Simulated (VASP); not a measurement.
In ZnO (zinc blende type) the Zn atom of the primitive cell, with all its periodic images, is moved by 0.06 Å along [111].

```yaml
crystal:
  lattice:
    - [0.00000, 2.31000, 2.31000]
    - [2.31000, 0.00000, 2.31000]
    - [2.31000, 2.31000, 0.00000]
  atoms:
    - { symbol: Zn, position: [0.00750, 0.00750, 0.00750] }
    - { symbol: O, position: [0.25000, 0.25000, 0.25000] }
```
Lattice in Å, positions in fractions of it.

All numbers below come from PBE, plane waves, standard recommended PAW potentials (VASP 6.6.1).

Cutoff 1300 eV; orbitals from an earlier step on the same cell; potentials Zn O; PREC = Normal; k-mesh 4×4×4 Γ-centred; Fermi–Dirac smearing of 0.05 eV; no spin polarisation.

(1) What force results?

## Answers

(1) The force on it along the displacement is -0.4489 eV/Å, a force constant of 7.48 eV/Å². A one-sided step along [111] also holds the cubic anharmonicity.

```
atom  Fx (eV/Å)  Fy (eV/Å)  Fz (eV/Å)
 Zn1    -0.2592    -0.2592    -0.2592
  O2     0.2592     0.2592     0.2592
```

The k-mesh is coarse, so these values belong to this mesh and can lie far from the converged ones. This cubic structure is a model: it isn't the usual form of the substance at ambient conditions, and such phases are metastable or hypothetical.

The VASP run behind this (2 atoms in its input) took 14 s (wall time) on one MPI rank (processor not recorded). Command: `vasp_std`. The host was shared with other jobs, which can slow a run.
